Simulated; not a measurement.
Program: an electronic-structure code.

input.yaml

```yaml
accuracy: low
crystal:
  lattice:
    - [5.727565, 0.0, 0.0]
    - [4.295674, 7.440325, 0.0]
    - [0.0, 0.0, 15.676537]
  atoms:
    - { symbol: Al, position: [0.1666667, 0.1111111, 0.0637896] }
    - { symbol: Al, position: [0.6666667, 0.1111111, 0.0637896] }
    - { symbol: Al, position: [0.1666667, 0.4444444, 0.0637896] }
    - { symbol: Al, position: [0.6666667, 0.4444444, 0.0637896] }
    - { symbol: Al, position: [0.1666667, 0.7777778, 0.0637896] }
    - { symbol: Al, position: [0.6666667, 0.7777778, 0.0637896] }
    - { symbol: Al, position: [-0.22619547, 0.25187378, 0.23297576] }
    - { symbol: Al, position: [0.28742456, 0.26958069, 0.23872683] }
    - { symbol: Al, position: [-0.21125065, 0.58161229, 0.2366756] }
    - { symbol: Al, position: [0.26858142, 0.60561301, 0.23646342] }
    - { symbol: Al, position: [-0.21647324, 0.91559583, 0.24294194] }
    - { symbol: Al, position: [0.27129721, 0.93786589, 0.23217548] }
    - { symbol: Al, position: [-0.03042755, 0.00433993, 0.40345382] }
    - { symbol: Al, position: [0.46056236, -0.00909229, 0.39896132] }
    - { symbol: Al, position: [-0.03553526, 0.33592172, 0.39832657] }
    - { symbol: Al, position: [0.47785336, 0.32213971, 0.40115976] }
    - { symbol: Al, position: [-0.01621578, 0.64917593, 0.39719643] }
    - { symbol: Al, position: [0.46363616, 0.67440027, 0.38982826] }
    - { symbol: C, position: [0.43292422, 0.76763916, 0.6223981] }
    - { symbol: O, position: [0.59586532, 0.74448167, 0.57023683] }
    - { symbol: O, position: [0.24161136, 0.81174023, 0.66231112] }
basis:
  ecutwfc: 420.0
kpoints:
  mp_grid: { grid: [2, 2, 1] }
hamiltonian:
  xc: pbesol
scf:
  occupations: { method: fermi_dirac, width: 0.05 }
  lower_state_search: "off"
  max_iter: 2
md:
  timestep: 1
  n_steps: 25
  ensemble: nve
  temperature: 1000.0
  initial_velocities: maxwell_boltzmann
  seed: 83344
  constraints: [{ sites: [0, 1, 2, 3, 4, 5] }]
```

Run as:

```bash
$ dft run input.yaml --threads 1 --pin off --max-ram 3072MiB --backend cpu --events-out ev --progress --plain --runs-dir out
```

**Question.** Does this input run?

**Answer.** The run did not converge.

```
[...]
Error: did not converge after 2 iterations: dr2 = 5.25e-1 (threshold 2.10e-8), under the density mixer `msr1`, which `scf.mixing.algorithm: auto` chose by the deck's other keys (type `scf.mixing.algorithm: msr1` to keep it); raise `scf.max_iter`, which need not help a stalled SCF, or adjust the mixing (`scf.mixing`) or, under a smearing, its width (`scf.occupations.width`, in either direction: another width is another result); this run sums exchange and correlation on more points than the dense …
```

Time and hardware: the run behind this (21 atoms in its input, 2 SCF iterations) lasted 5.3 s of wall time on one thread of Arm Neoverse V1, with a peak memory of 0.69 GiB. The host was shared, so the time is rough. The program was a development build.
